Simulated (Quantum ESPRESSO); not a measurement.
# CuF in Quantum ESPRESSO: work function with PBE

Aim: the work function of CuF with PBE.

Everything below comes from runs of Quantum ESPRESSO 7.5. Logs are shortened: lines on timing, memory, paths and dates and some standing lists are left out, and cuts for length are marked.

### 1 Starting point

The cell holds a sheet with vacuum, 2 atoms: a = 3.477 Å, b = 3.477 Å, c = 23.800 Å, α = 90.00°, β = 90.00°, γ = 120.00°.

The cell was built by a generator and needn't be a form met in nature.

### 2 Work function, PBE

The input, pw.in:

```
&CONTROL
  calculation = 'scf'
  prefix = 'pwscf'
  outdir = './tmp'
  pseudo_dir = './pseudo'
  tprnfor = .true.
  disk_io = 'low'
/
&SYSTEM
  ibrav = 0
  celldm(1) = 8
  nat = 2
  ntyp = 2
  ecutwfc = 97
  nbnd = 20
  occupations = 'smearing'
  smearing = 'fd'
  degauss = 0.00367493
/
&ELECTRONS
  conv_thr = 2d-09
  electron_maxstep = 150
  mixing_beta = 0.3
  mixing_mode = 'local-TF'
/
ATOMIC_SPECIES
Cu    63.5460 Cu.upf
F     18.9984 F.upf
CELL_PARAMETERS alat
  0.8212844223930  -0.0000000000000   0.0000000000000
 -0.4106422111965   0.7112527566290  -0.0000000000000
  0.0000000000000  -0.0000000000000   5.6219352207617
ATOMIC_POSITIONS crystal
Cu     0.6666700000    0.3333300000    0.2941200000
F      0.3333300000    0.6666700000    0.2941200000
K_POINTS automatic
9 9 1 0 0 0
```

The input, pp_density.in:

```
&INPUTPP
  prefix = 'pwscf'
  outdir = './tmp'
  filplot = 'density.dat'
  plot_num = 0
/
&PLOT
  nfile = 1
  filepp(1) = 'density.dat'
  iflag = 3
  output_format = 6
  fileout = 'density.cube'
/
```

The input, pp_potential.in:

```
&INPUTPP
  prefix = 'pwscf'
  outdir = './tmp'
  filplot = 'potential.dat'
  plot_num = 11
/
&PLOT
  nfile = 1
  filepp(1) = 'potential.dat'
  iflag = 3
  output_format = 6
  fileout = 'potential.cube'
/
```

The input, pp_elf.in:

```
&INPUTPP
  prefix = 'pwscf'
  outdir = './tmp'
  filplot = 'elf.dat'
  plot_num = 8
/
&PLOT
  nfile = 1
  filepp(1) = 'elf.dat'
  iflag = 3
  output_format = 6
  fileout = 'elf.cube'
/
```

Potentials or basis: unnamed-code NC SR PBE.

On the command line:

```console
> OMP_NUM_THREADS=1 pw.x -in pw.in > pw.out
> OMP_NUM_THREADS=1 pp.x -in pp_density.in > pp_density.out
> OMP_NUM_THREADS=1 pp.x -in pp_potential.in > pp_potential.out
> OMP_NUM_THREADS=1 pp.x -in pp_elf.in > pp_elf.out
```

pw.out:

```text
[... set-up lines left out ...]
     Self-consistent Calculation

     iteration #  1     ecut=    97.00 Ry     beta= 0.30
     Davidson diagonalization with overlap
     ethr =  1.00E-02,  avg # of iterations =  8.9

     Threshold (ethr) on eigenvalues was too large:
     Diagonalizing with lowered threshold

     Davidson diagonalization with overlap
     ethr =  8.46E-04,  avg # of iterations =  1.0

     negative rho (up, down):  2.228E-04 0.000E+00

     total energy              =    -429.67990301 Ry
     estimated scf accuracy    <       0.21898361 Ry

     iteration #  2     ecut=    97.00 Ry     beta= 0.30
     Davidson diagonalization with overlap
     ethr =  8.42E-04,  avg # of iterations =  1.2

     negative rho (up, down):  1.268E-04 0.000E+00

     total energy              =    -429.66253658 Ry
     estimated scf accuracy    <       0.06949381 Ry

     iteration #  3     ecut=    97.00 Ry     beta= 0.30
     Davidson diagonalization with overlap
     ethr =  2.67E-04,  avg # of iterations =  2.2

     negative rho (up, down):  1.559E-06 0.000E+00

     total energy              =    -429.66848708 Ry
     estimated scf accuracy    <       0.00893931 Ry

     iteration #  4     ecut=    97.00 Ry     beta= 0.30
     Davidson diagonalization with overlap
     ethr =  3.44E-05,  avg # of iterations =  4.9

     total energy              =    -429.66771289 Ry
     estimated scf accuracy    <       0.00349778 Ry

     iteration #  5     ecut=    97.00 Ry     beta= 0.30
     Davidson diagonalization with overlap
     ethr =  1.35E-05,  avg # of iterations =  3.8

     total energy              =    -429.66774445 Ry
     estimated scf accuracy    <       0.00069732 Ry

     iteration #  6     ecut=    97.00 Ry     beta= 0.30
     Davidson diagonalization with overlap
     ethr =  2.68E-06,  avg # of iterations =  5.4

     total energy              =    -429.66756412 Ry
     estimated scf accuracy    <       0.00044507 Ry

     iteration #  7     ecut=    97.00 Ry     beta= 0.30
     Davidson diagonalization with overlap
     ethr =  1.71E-06,  avg # of iterations =  5.8

     total energy              =    -429.66760310 Ry
     estimated scf accuracy    <       0.00023100 Ry

     iteration #  8     ecut=    97.00 Ry     beta= 0.30
     Davidson diagonalization with overlap
     ethr =  8.88E-07,  avg # of iterations =  2.8

     negative rho (up, down):  1.130E-03 0.000E+00

     total energy              =    -429.66760091 Ry
     estimated scf accuracy    <       0.00018067 Ry

     iteration #  9     ecut=    97.00 Ry     beta= 0.30
     Davidson diagonalization with overlap
     ethr =  6.95E-07,  avg # of iterations =  4.9

     negative rho (up, down):  1.016E-03 0.000E+00

     total energy              =    -429.66757052 Ry
     estimated scf accuracy    <       0.00015057 Ry

     iteration # 10     ecut=    97.00 Ry     beta= 0.30
     Davidson diagonalization with overlap
     ethr =  5.79E-07,  avg # of iterations =  3.6

     negative rho (up, down):  1.933E-03 0.000E+00

     total energy              =    -429.66759677 Ry
     estimated scf accuracy    <       0.00013094 Ry

     iteration # 11     ecut=    97.00 Ry     beta= 0.30
     Davidson diagonalization with overlap
     ethr =  5.04E-07,  avg # of iterations =  5.4

     negative rho (up, down):  2.119E-03 0.000E+00

     total energy              =    -429.66761921 Ry
     estimated scf accuracy    <       0.00003419 Ry

     iteration # 12     ecut=    97.00 Ry     beta= 0.30
     Davidson diagonalization with overlap
     ethr =  1.32E-07,  avg # of iterations =  4.0

     negative rho (up, down):  1.960E-04 0.000E+00

     total energy              =    -429.66761879 Ry
     estimated scf accuracy    <       0.00000942 Ry

     iteration # 13     ecut=    97.00 Ry     beta= 0.30
     Davidson diagonalization with overlap
     ethr =  3.62E-08,  avg # of iterations =  6.8

     negative rho (up, down):  1.349E-04 0.000E+00

     total energy              =    -429.66761985 Ry
     estimated scf accuracy    <       0.00000034 Ry

     iteration # 14     ecut=    97.00 Ry     beta= 0.30
     Davidson diagonalization with overlap
     ethr =  1.31E-09,  avg # of iterations =  2.0

     negative rho (up, down):  2.260E-06 0.000E+00

     total energy              =    -429.66761981 Ry
     estimated scf accuracy    <       0.00000007 Ry

     iteration # 15     ecut=    97.00 Ry     beta= 0.30
     Davidson diagonalization with overlap
     ethr =  2.73E-10,  avg # of iterations =  6.1

     negative rho (up, down):  5.900E-06 0.000E+00

     total energy              =    -429.66761986 Ry
     estimated scf accuracy    <       0.00000003 Ry

     iteration # 16     ecut=    97.00 Ry     beta= 0.30
     Davidson diagonalization with overlap
     ethr =  1.17E-10,  avg # of iterations =  2.0

     negative rho (up, down):  7.614E-06 0.000E+00

     total energy              =    -429.66761996 Ry
     estimated scf accuracy    <          4.4E-09 Ry

     iteration # 17     ecut=    97.00 Ry     beta= 0.30
     Davidson diagonalization with overlap
     ethr =  1.70E-11,  avg # of iterations =  2.1

     End of self-consistent calculation

          k = 0.0000 0.0000 0.0000 ( 27207 PWs)   bands (ev):

  -113.4917 -71.0174 -70.8538 -70.8537 -27.1556  -9.2901  -9.2900  -8.3155
    -3.9735  -3.7596  -3.7596  -2.8034  -2.6582  -2.6581   0.0903   1.2039
     1.6180   1.6584   2.7670   2.8180

          k = 0.0000 0.1562 0.0000 ( 27152 PWs)   bands (ev):

  -113.4917 -71.0174 -70.8540 -70.8538 -27.1427  -9.3818  -9.2623  -8.3070
    -3.9543  -3.7666  -3.7370  -2.8771  -2.7371  -2.3828   0.2510   1.4106
     1.8253   1.8561   2.9566   3.0246

          k = 0.0000 0.3124 0.0000 ( 27114 PWs)   bands (ev):

  -113.4917 -71.0173 -70.8546 -70.8539 -27.1098  -9.5846  -9.1899  -8.2852
    -3.9111  -3.7842  -3.6835  -3.1525  -2.9355  -1.5440   0.7334   2.0295
     2.4458   2.4498   3.5248   3.6422

          k = 0.0000 0.4687 0.0000 ( 27126 PWs)   bands (ev):

  -113.4916 -71.0173 -70.8553 -70.8541 -27.0723  -9.7741  -9.1036  -8.2596
    -3.8729  -3.8042  -3.6298  -3.4757  -3.1594  -0.3425   1.5205   3.0547
     3.4344   3.4684   4.4497   4.5563

          k = 0.0000 0.6249 0.0000 ( 27162 PWs)   bands (ev):

  -113.4916 -71.0172 -70.8557 -70.8542 -27.0478  -9.8786  -9.0447  -8.2425
    -3.8743  -3.8172  -3.6684  -3.5989  -3.3052   1.0125   2.4381   2.9776
     4.4946   4.6374   4.9084   5.2018

          k = 0.1353 0.2343 0.0000 ( 27131 PWs)   bands (ev):

  -113.4917 -71.0173 -70.8544 -70.8539 -27.1198  -9.5192  -9.2203  -8.2918
    -3.9235  -3.7865  -3.6916  -3.0526  -2.8993  -1.8035   0.5730   1.8235
     2.2394   2.2519   3.3359   3.4369

          k = 0.1353 0.3905 0.0000 ( 27130 PWs)   bands (ev):

  -113.4916 -71.0173 -70.8550 -70.8541 -27.0846  -9.6876  -9.1616  -8.2677
    -3.8837  -3.8221  -3.6226  -3.3601  -3.1197  -0.7757   1.2133   2.6466
     3.0430   3.0632   4.0896   4.2540

          k = 0.1353 0.5468 0.0000 ( 27136 PWs)   bands (ev):

  -113.4916 -71.0172 -70.8555 -70.8543 -27.0536  -9.8045  -9.1114  -8.2457
    -3.8719  -3.8547  -3.6356  -3.5668  -3.2950   0.5177   2.1137   3.7693
     3.9592   4.2047   4.3304   5.1100

          k = 0.1353 0.7030 0.0000 ( 27110 PWs)   bands (ev):

  -113.4916 -71.0172 -70.8557 -70.8544 -27.0414  -9.8435  -9.0919  -8.2368
    -3.8996  -3.8679  -3.7156  -3.5461  -3.3629   1.5628   2.7388   2.7679
     4.8140   5.4681   5.5316   5.7999

          k = 0.2706 0.4687 0.0000 ( 27158 PWs)   bands (ev):

  -113.4916 -71.0172 -70.8554 -70.8544 -27.0560  -9.7357  -9.1779  -8.2465
    -3.8845  -3.8734  -3.6244  -3.5400  -3.3073   0.3553   1.9903   3.6616
     4.0240   4.0570   4.5987   4.9998

          k = 0.2706 0.6249 0.0000 ( 27089 PWs)   bands (ev):

  -113.4916 -71.0172 -70.8555 -70.8547 -27.0373  -9.7278  -9.2181  -8.2319
    -3.9450  -3.9282  -3.7442  -3.4867  -3.4099   1.5756   2.8787   3.5584
     5.0911   5.1730   5.4593   5.7366

          k = 0.4059 0.7030 0.0000 ( 27054 PWs)   bands (ev):

  -113.4916 -71.0172 -70.8554 -70.8549 -27.0309  -9.6402  -9.3171  -8.2260
    -4.0127  -3.9597  -3.7593  -3.4538  -3.4495   2.1221   3.3261   3.7602
     4.9284   5.5615   6.2009   6.7000

          k = 0.1353-0.0781 0.0000 ( 27152 PWs)   bands (ev):

  -113.4917 -71.0174 -70.8540 -70.8539 -27.1427  -9.3818  -9.2624  -8.3070
    -3.9543  -3.7666  -3.7370  -2.8771  -2.7371  -2.3828   0.2510   1.4106
     1.8253   1.8561   2.9566   3.0246

          k = 0.2706-0.1562 0.0000 ( 27114 PWs)   bands (ev):

  -113.4917 -71.0173 -70.8546 -70.8540 -27.1098  -9.5845  -9.1900  -8.2852
    -3.9111  -3.7842  -3.6835  -3.1524  -2.9354  -1.5440   0.7334   2.0295
     2.4458   2.4498   3.5249   3.6422

          k = 0.4059-0.2343 0.0000 ( 27126 PWs)   bands (ev):

  -113.4916 -71.0173 -70.8552 -70.8542 -27.0723  -9.7740  -9.1037  -8.2596
    -3.8729  -3.8042  -3.6298  -3.4757  -3.1594  -0.3425   1.5206   3.0547
     3.4344   3.4684   4.4497   4.5563

          k = 0.5412-0.3124 0.0000 ( 27162 PWs)   bands (ev):

  -113.4916 -71.0172 -70.8557 -70.8543 -27.0478  -9.8786  -9.0449  -8.2425
    -3.8742  -3.8172  -3.6684  -3.5990  -3.3051   1.0125   2.4381   2.9775
     4.4946   4.6374   4.9084   5.2018

          k =-0.1353 0.2343 0.0000 ( 27131 PWs)   bands (ev):

  -113.4917 -71.0173 -70.8544 -70.8540 -27.1198  -9.5191  -9.2204  -8.2918
    -3.9235  -3.7865  -3.6915  -3.0526  -2.8993  -1.8035   0.5730   1.8235
     2.2394   2.2519   3.3359   3.4369

          k =-0.1353 0.3905 0.0000 ( 27130 PWs)   bands (ev):

  -113.4916 -71.0173 -70.8550 -70.8541 -27.0846  -9.6876  -9.1617  -8.2677
    -3.8837  -3.8221  -3.6226  -3.3601  -3.1197  -0.7757   1.2133   2.6466
     3.0430   3.0632   4.0896   4.2540

          k = 0.2706-0.3124 0.0000 ( 27130 PWs)   bands (ev):

  -113.4916 -71.0173 -70.8550 -70.8542 -27.0846  -9.6876  -9.1617  -8.2677
    -3.8837  -3.8221  -3.6226  -3.3600  -3.1197  -0.7758   1.2133   2.6466
     3.0430   3.0632   4.0896   4.2540

          k =-0.1353 0.5468 0.0000 ( 27136 PWs)   bands (ev):

  -113.4916 -71.0172 -70.8555 -70.8543 -27.0536  -9.8045  -9.1114  -8.2457
    -3.8719  -3.8547  -3.6356  -3.5668  -3.2950   0.5177   2.1137   3.7693
     3.9592   4.2047   4.3304   5.1100

          k = 0.4059-0.3905 0.0000 ( 27136 PWs)   bands (ev):

  -113.4916 -71.0172 -70.8555 -70.8544 -27.0536  -9.8044  -9.1115  -8.2457
    -3.8718  -3.8548  -3.6356  -3.5668  -3.2950   0.5177   2.1138   3.7693
     3.9592   4.2047   4.3304   5.1100

          k = 0.5412-0.4687 0.0000 ( 27110 PWs)   bands (ev):

  -113.4916 -71.0172 -70.8557 -70.8544 -27.0414  -9.8435  -9.0920  -8.2368
    -3.8995  -3.8679  -3.7156  -3.5461  -3.3628   1.5628   2.7387   2.7680
     4.8140   5.4681   5.5315   5.7999

          k =-0.2706 0.4687 0.0000 ( 27158 PWs)   bands (ev):

  -113.4916 -71.0172 -70.8553 -70.8545 -27.0560  -9.7356  -9.1780  -8.2465
    -3.8845  -3.8734  -3.6243  -3.5400  -3.3073   0.3553   1.9903   3.6616
     4.0240   4.0570   4.5987   4.9998

          k =-0.2706 0.6249 0.0000 ( 27089 PWs)   bands (ev):

  -113.4916 -71.0172 -70.8555 -70.8547 -27.0373  -9.7278  -9.2181  -8.2319
    -3.9449  -3.9283  -3.7442  -3.4867  -3.4099   1.5756   2.8787   3.5583
     5.0911   5.1730   5.4593   5.7366

          k = 0.4059-0.5468 0.0000 ( 27089 PWs)   bands (ev):

  -113.4916 -71.0172 -70.8555 -70.8547 -27.0373  -9.7277  -9.2182  -8.2319
    -3.9449  -3.9283  -3.7442  -3.4867  -3.4099   1.5756   2.8787   3.5583
     5.0911   5.1730   5.4593   5.7366

     the Fermi energy is    -2.6097 ev

!    total energy              =    -429.66761999 Ry
     estimated scf accuracy    <          1.7E-09 Ry
     smearing contrib. (-TS)   =      -0.00032464 Ry
     internal energy E=F+TS    =    -429.66729535 Ry

     The total energy is F=E-TS. E is the sum of the following terms:
     one-electron contribution =   -1797.36605682 Ry
     hartree contribution      =     899.89907893 Ry
     xc contribution           =     -58.47104342 Ry
     ewald contribution        =     526.27072596 Ry

     convergence has been achieved in  17 iterations

     Forces acting on atoms (cartesian axes, Ry/au):

     atom    1 type  1   force =    -0.00000001    0.00000001    0.00000284
     atom    2 type  2   force =     0.00000001   -0.00000001   -0.00000284

     Total force =     0.000004     Total SCF correction =     0.000001
     SCF correction compared to forces is large: reduce conv_thr to get better values

=------------------------------------------------------------------------------=
   JOB DONE.
=------------------------------------------------------------------------------=
```

Run time: 7.4 min. Hardware: 1 thread of Arm Neoverse V2, shared host; peak memory 0.54 GiB.

What came out:

```yaml
Free_energy: -5845.9258 eV
Band_gap_on_the_k_mesh: none (metal or under the smearing width)
Work_function_of_the_upper_face: 3.97 eV
Work_function_of_the_lower_face: 3.97 eV
```

Caveat: the run has no spin polarisation; semilocal functionals often make such compounds metallic where correlation or magnetic order opens a gap, which also shifts bond lengths. With open d or f shells a metallic result of PBE can be an artefact of self-interaction; +U or a hybrid may open a gap.
